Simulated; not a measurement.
All numbers below come from DFT PBE, scalar-relativistic, plane waves, PAW. All cells share a 420 eV cutoff and Γ-centred k meshes spaced at most about 0.3 Å⁻¹ (about 0.25 or finer for metals, 2π included). No spin polarisation.

These are static total energies at zero pressure.

Two relaxed structures of Na₂TePtSe₄:

A.

```cif
data_structure
_symmetry_space_group_name_H-M 'I-42m'
_symmetry_Int_Tables_number 121
_cell_length_a 6.8271
_cell_length_b 6.8271
_cell_length_c 10.3534
_cell_angle_alpha 90.000
_cell_angle_beta 90.000
_cell_angle_gamma 90.000
_cell_volume 482.56
loop_
_atom_site_label
_atom_site_type_symbol
_atom_site_symmetry_multiplicity
_atom_site_Wyckoff_symbol
_atom_site_fract_x
_atom_site_fract_y
_atom_site_fract_z
_atom_site_occupancy
Na1 Na 4 d 0.50000 0.00000 0.25000 1
Te1 Te 2 a 0.00000 0.00000 0.00000 1
Pt1 Pt 2 b 0.50000 0.50000 0.00000 1
Se1 Se 8 i 0.26802 0.73198 0.09303 1
```

B.

```cif
data_structure
_symmetry_space_group_name_H-M 'P4/mmm'
_symmetry_Int_Tables_number 123
_cell_length_a 4.1161
_cell_length_b 4.1161
_cell_length_c 11.9522
_cell_angle_alpha 90.000
_cell_angle_beta 90.000
_cell_angle_gamma 90.000
_cell_volume 202.50
loop_
_atom_site_label
_atom_site_type_symbol
_atom_site_symmetry_multiplicity
_atom_site_Wyckoff_symbol
_atom_site_fract_x
_atom_site_fract_y
_atom_site_fract_z
_atom_site_occupancy
Na1 Na 2 h 0.50000 0.50000 0.64318 1
Te1 Te 1 b 0.00000 0.00000 0.50000 1
Pt1 Pt 1 a 0.00000 0.00000 0.00000 1
Se1 Se 4 i 0.00000 0.50000 0.85599 1
```

Question: Which is lower in energy, and by how much?

Answer: A is lower, by 176 meV/atom. A has space group I-42m (No. 121), 30.2 Å³/atom and no gap on its mesh; B has space group P4/mmm (No. 123), 25.3 Å³/atom and no gap. The shortest distance is 2.44 Å (Pt–Se) in A and 2.68 Å (Pt–Se) in B. The lower one is the more open, so pressure narrows the difference. In A, Na is surrounded by 4 Se at 2.92 Å; around Te lie 4 Se at 2.76 Å; around Pt lie 4 Se at 2.44 Å; Se has 1 Pt at 2.44 Å, 1 Te at 2.76 Å and 2 Na at 2.92 Å. In B, Na has 4 Se at 3.27 Å, 4 Te at 3.38 Å, 1 Na at 3.42 Å and 4 Na at 4.12 Å; Te has 8 Na at 3.38 Å; Pt is surrounded by 8 Se at 2.68 Å; Se has 2 Pt at 2.68 Å, 4 Se at 2.91 Å, 2 Na at 3.27 Å and 1 Se at 3.44 Å. Both come from invented guesses.

These runs have no spin–orbit coupling, which can matter for Pt and Te. Cells relaxed within their symmetry can be saddle points.
